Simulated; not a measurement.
## Two states of EuMn2P2

```xyz
5
Lattice="2.0883 3.6377 0.0008 -2.1041 3.6468 0.0054 -0.0079 0.0061 7.1224" Properties=species:S:1:pos:R:3 pbc="T T T"
Eu   -2.0025    3.7130    0.0807
P     0.2005    2.5277    1.9291
P    -0.1475    4.9985    5.3433
Mn    0.2085    2.1831    4.5354
Mn   -0.0475    5.1746    2.3589
```

Method: r2SCAN; PAW, plane waves to 500 eV, 5×5×3 Γ-centred mesh, fermi-dirac occupations (width 0.1 eV), atoms fixed.

State A: Eu1 up, Mn4 up, Mn5 down (collinear spin). State B: Eu1 up, Mn4 down, Mn5 up (collinear spin).

Problem. Compare the two self-consistent states.

Solution. State A is lower by 17.7 meV an atom at zero smearing; in free energy at this smearing B lies +15.1 meV an atom from A.

| state | free energy (meV/atom) | largest moment in a small sphere (μB) | net moment (μB/cell) | gap on mesh (eV) | pressure (GPa) | largest force (eV/Å) |
| --- | --- | --- | --- | --- | --- | --- |
| A | 0.0 | 6.71 | 6.98 | metal | 1.1 | 4.18 |
| B | 15.1 | 6.71 | 6.85 | metal | 1.3 | 4.16 |

Origin: a strained cell with displaced atoms, so it need not be a known compound. Caveats: the k mesh is coarse if the cell is a metal; atoms or cell far from equilibrium; f shells without a U or exact exchange are poorly placed.

Timing: of two timed runs behind this (inputs of 5 atoms), the shorter needed 71 s of wall time and the longer 1.8 min, on one thread (processor not recorded). The program was a development build.
